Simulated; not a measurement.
Computed with an electronic-structure code, DFT PBE, scalar-relativistic, plane waves, PAW. Settings: cutoff 420 eV, Γ-centred meshes spaced at most about 0.3 Å⁻¹, and about 0.25 Å⁻¹ or finer for metals (2π included), Gaussian smearing. No spin polarisation.

Energies over the elements count from the elements' standard structures at the same level, with no fitted energy shifts. The references include grey tin.

All energies are static (0 K, no zero-point motion). Larger cells and other orderings weren't all tried, so the list isn't exhaustive. These runs have no spin–orbit coupling, which can matter for Te. Kohn–Sham gaps at this level usually fall short of measured ones. The missing spin–orbit coupling can work the other way here. The reference form of Te is held partly by dispersion forces, which this level lacks.

A search for Sn3GeTe4 gave 4 distinct relaxed structures. Coordination counts Te atoms around Ge and Sn (those within 1.25 times the shortest such distance or 1.15 times the sum of covalent radii, 1.27 where that leaves under three; the shortest distance is added where it exceeds 1.18 times the sum of covalent radii). Cells relaxed within their symmetry can be saddle points.

**Question.** What is the best candidate for Sn3GeTe4?

**Answer.** The one with Sn and Ge ordered on rock salt sites, space group R3m (No. 160), reached from: Sn and Ge ordered on rock salt sites. It has a = 8.938 Å, c = 11.246 Å, 32.4 Å³/atom, a gap of 0.22 eV on the mesh. Sn has 6 Te at 3.09–3.29 Å; Ge has 3 Te at 2.86 Å and 3 Te at 3.55 Å; around Te on a site of symmetry m lie 1 Ge at 2.86 Å, 4 Sn at 3.11–3.28 Å and 1 Ge at 3.55 Å; around Te on a site of symmetry 3m lie 3 Sn at 3.09 Å and 3 Sn at 3.29 Å. Its energy over the elements is −0.228 eV/atom. A negative formation energy is needed for stability but isn't enough: competing phases decide. An observed structure of this formula, if there is one, may be missing.

```
Sn Ge Te
1.0
     4.46918    2.58028    3.74867
    -4.46918    2.58028    3.74867
     0.00000   -5.16057    3.74867
Sn Ge Te
3 1 4
Direct
  0.50418 0.00473 0.00473
  0.00473 0.50418 0.00473
  0.00473 0.00473 0.50418
  0.48203 0.48203 0.48203
  0.03487 0.51702 0.51702
  0.51702 0.03487 0.51702
  0.51702 0.51702 0.03487
  0.01940 0.01940 0.01940
```

**Question.** How much higher is the P4/mmm structure with 31.6 Å³/atom and coordination Sn 6, Ge 6 from 3.0 Å (reached from: Sn and Ge ordered on rock salt sites)?

**Answer.** 12 meV/atom. It has no gap on its mesh.

**Question.** How much higher is the Pm-3m structure with 31.6 Å³/atom and coordination Sn 6, Ge 6 from 3.2 Å (reached from: Sn and Ge ordered on rock salt sites)?

**Answer.** 16 meV/atom. Its gap on the mesh is 0.19 eV.
